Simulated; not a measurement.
All numbers below come from DFT PBE, scalar-relativistic, plane waves, PAW. Plane waves to 420 eV, a 12×12×4 mesh through Γ for the 4-atom cell and 0.02 eV Gaussian smearing; no spin polarisation.

Formation energies are uncorrected and refer to the elements' standard structures at the same level. The references include black phosphorus.

Task: Suggest a trial structure for a trigonal semiconductor made of As, Ga and P, with a gap near 0.7 eV, a formation energy near −0.37 eV/atom and a density near 4.58 g/cm³, in a cell of 4 atoms. Its symmetry should be P3m1 (No. 156).

Result: Ga2AsP, space group P3m1 (No. 156). Ga on its first site has 3 P at 2.41 Å and 1 As at 2.49 Å; Ga on its second site is surrounded by 1 P at 2.40 Å and 3 As at 2.45 Å; P has 4 Ga at 2.40–2.41 Å; As is surrounded by 4 Ga at 2.45–2.49 Å.

```
CELL_PARAMETERS angstrom
3.96315 0.00000 0.00000
-1.98158 3.43219 0.00000
0.00000 0.00000 6.53430
ATOMIC_POSITIONS crystal
Ga 0.66667 0.33333 0.99228
Ga 0.00000 0.00000 0.50793
P 0.00000 0.00000 0.87448
As 0.66667 0.33333 0.37331
```

The volume per atom is 22.22 Å³ and the density is 4.58 g/cm³. The formation energy is −0.371 eV/atom and the gap on the 12×12×4 mesh of the 4-atom cell is 0.71 eV.

The cell was found from a structure generator's guess, not taken from experiment. Other answers may fit too; this one was computed.

Kohn–Sham gaps at this level usually fall short of measured ones. The reference forms of As and P are held partly by dispersion forces, which this level lacks. A later test with randomly moved atoms came back to the same energy, though modes that don't fit the test's cell weren't probed.

Wall times with 4 atoms in the input, where recorded: PBE single point, 5.8 s; PBE cell relaxation, 46 s. They ran on one thread of Arm Neoverse V2. Launch command: `dft run input.yaml --threads 1 --pin off --max-ram 3072MiB --backend cpu --events-out ev --progress --plain --runs-dir out`. This isn't a like-for-like benchmark. The hosts were shared, and the program was a development build.
